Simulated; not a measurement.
**Ordered cells of (Al,In)As on the zincblende lattice**

Small ordered supercells, each relaxed with r2SCAN in a plane-wave code; x is the share of In. They stand for particular orderings, not for the random alloy. Computed values alone, no measurements; non-magnetic cells, some hypothetical.

- Al₃InAs₄ (I-42m, 8 atoms): space group I-42m (No. 121), tetragonal; conventional cell a = 5.781 Å, c = 11.543 Å, 24.11 Å³ an atom. Al has 4 As at 2.47 Å; As has 3 Al at 2.45–2.47 Å and 1 In at 2.63 Å; Al has 4 As at 2.45 Å; In has 4 As at 2.63 Å.
- Al₃InAs₄ (P-4m2, 8 atoms): the symmetry is P-4m2 (No. 115, tetragonal); a = 4.087 Å, c = 11.571 Å in the conventional setting, 24.16 Å³ an atom. Al is surrounded by 4 As at 2.46–2.47 Å; As is surrounded by 4 Al at 2.47 Å; Al is surrounded by 4 As at 2.47 Å; As is surrounded by 2 Al at 2.46 Å and 2 In at 2.61 Å; In is surrounded by 4 As at 2.61 Å.
- Al₂InAs₃ (I-4m2, 6 atoms): the symmetry is I-4m2 (No. 119, tetragonal); a = 4.109 Å, c = 17.482 Å in the conventional setting, 24.60 Å³ an atom. Al has 4 As at 2.47–2.48 Å; As has 4 Al at 2.48 Å; As has 2 Al at 2.47 Å and 2 In at 2.61 Å; In has 4 As at 2.61 Å.
- AlInAs₂ (I-42d, 8 atoms): it is tetragonal, I-42d (No. 122); conventional cell a = 5.891 Å, c = 11.731 Å, 25.44 Å³ an atom. Around Al lie 4 As at 2.46 Å; around As lie 2 Al at 2.46 Å and 2 In at 2.64 Å; around In lie 4 As at 2.64 Å.
- AlIn₃As₄ (R3m, 8 atoms): space group R3m (No. 160), trigonal; a = 4.242 Å, c = 41.601 Å in the conventional setting, 27.02 Å³ an atom. Al has 4 As at 2.45–2.55 Å; In has 4 As at 2.62–2.65 Å; In has 4 As at 2.62–2.64 Å; In has 4 As at 2.62–2.63 Å; As has 3 Al at 2.55 Å and 1 In at 2.65 Å; As has 4 In at 2.62–2.64 Å; As has 4 In at 2.62–2.63 Å; As has 1 Al at 2.45 Å and 3 In at 2.62 Å.
- AlIn₃As₄ (P-43m, 8 atoms): space group P-43m (No. 215), cubic; a = 5.995 Å in the conventional setting, 26.94 Å³ an atom. Around Al lie 4 As at 2.48 Å; around As lie 1 Al at 2.48 Å and 3 In at 2.64 Å; around In lie 4 As at 2.64 Å.

d is direct, i indirect.
```json
{"cell": "AlAs (zincblende)", "x": "0", "volume (Å³/atom)": "22.88", "gap, PBE (eV)": "1.46 i (Γ → X)", "gap, r2SCAN (eV)": "1.81 i (Γ → X)", "gap, HSE06 (eV)": "2.09 i (Γ → X)"}
{"cell": "Al3InAs4 (I-42m, 8 atoms)", "x": "0.250", "volume (Å³/atom)": "24.11", "gap, PBE (eV)": "1.35 d (Γ)", "gap, r2SCAN (eV)": "1.88 i (Γ → M)", "gap, HSE06 (eV)": "2.16 i (Γ → M)"}
{"cell": "Al3InAs4 (P-4m2, 8 atoms)", "x": "0.250", "volume (Å³/atom)": "24.16", "gap, PBE (eV)": "1.24 d (Γ)", "gap, r2SCAN (eV)": "1.76 i (Γ → M)", "gap, HSE06 (eV)": "2.04 i (Γ → M)"}
{"cell": "Al2InAs3 (I-4m2, 6 atoms)", "x": "0.333", "volume (Å³/atom)": "24.60", "gap, PBE (eV)": "1.04 d (Γ)", "gap, r2SCAN (eV)": "1.58 d (Γ)", "gap, HSE06 (eV)": "1.85 d (Γ)"}
{"cell": "AlInAs2 (I-42d, 8 atoms)", "x": "0.500", "volume (Å³/atom)": "25.44", "gap, PBE (eV)": "0.78 d (Γ)", "gap, r2SCAN (eV)": "1.30 d (Γ)", "gap, HSE06 (eV)": "1.57 d (Γ)"}
{"cell": "AlIn3As4 (R3m, 8 atoms)", "x": "0.750", "volume (Å³/atom)": "27.02", "gap, PBE (eV)": "0.05 d (Γ)", "gap, r2SCAN (eV)": "0.52 d (Γ)", "gap, HSE06 (eV)": "0.81 d (Γ)"}
{"cell": "AlIn3As4 (P-43m, 8 atoms)", "x": "0.750", "volume (Å³/atom)": "26.94", "gap, PBE (eV)": "0.23 d (Γ)", "gap, r2SCAN (eV)": "0.69 d (Γ)", "gap, HSE06 (eV)": "0.96 d (Γ)"}
{"cell": "InAs (zincblende)", "x": "1", "volume (Å³/atom)": "28.50", "gap, PBE (eV)": "0", "gap, r2SCAN (eV)": "0.08 d (Γ)", "gap, HSE06 (eV)": "0.36 d (Γ)"}
```

Against the straight line between the end members the volume departs by -0.7 % (Al₃InAs₄ (I-42m, 8 atoms)), -0.5 % (Al₃InAs₄ (P-4m2, 8 atoms)), -0.6 % (Al₂InAs₃ (I-4m2, 6 atoms)), -1.0 % (AlInAs₂ (I-42d, 8 atoms)), -0.3 % (AlIn₃As₄ (R3m, 8 atoms)), -0.6 % (AlIn₃As₄ (P-43m, 8 atoms)).

Q: Which of the orderings at x = 0.250 has the lowest r2SCAN energy?

A: Al₃InAs₄ (I-42m, 8 atoms); above it Al₃InAs₄ (P-4m2, 8 atoms) by 9 meV an atom.

Q: Which of the orderings at x = 0.750 has the lowest r2SCAN energy?

A: AlIn₃As₄ (P-43m, 8 atoms); above it AlIn₃As₄ (R3m, 8 atoms) by 11 meV an atom.

No spin-orbit coupling is included; it can move band edges with weight on the heavy atoms by tenths of an eV.

Gaps or overlaps of about a tenth of an eV are at the limit of these meshes: between the points read a gap can be smaller or closed.

The meshes of the hybrids are coarse, so their gaps aren't converged to the digits shown.

Time and hardware: 41 timed runs behind this (inputs of 2 to 8 atoms) took 0.92 s to 7.4 min of wall time each (median 27 s), on 2 to 4 threads of various AMD EPYC and Arm Neoverse processors, plus one NVIDIA H100 GPU for one of the runs. For example: r2SCAN single point (8 runs), 1.4 to 72 s each on 2 to 4 threads; PBE band structure (8 runs), 0.92 to 49 s each on 2 to 4 threads; PBE relaxation (8 runs), 3 to 71 s each on 2 to 4 threads; r2SCAN relaxation (8 runs), 4.5 s to 2.6 min each on 2 to 4 threads; HSE06 single point (8 runs), 25 s to 7.4 min each on 2 to 4 threads, plus one NVIDIA H100 GPU for one of the runs. Launch command of the longest: `dft run input.yaml --threads 4 --pin off --max-ram 6451MiB --backend cpu --events-out ev --progress --plain --runs-dir out`. Each time covers all that its run computed. The hosts were shared, and the program was a development build.
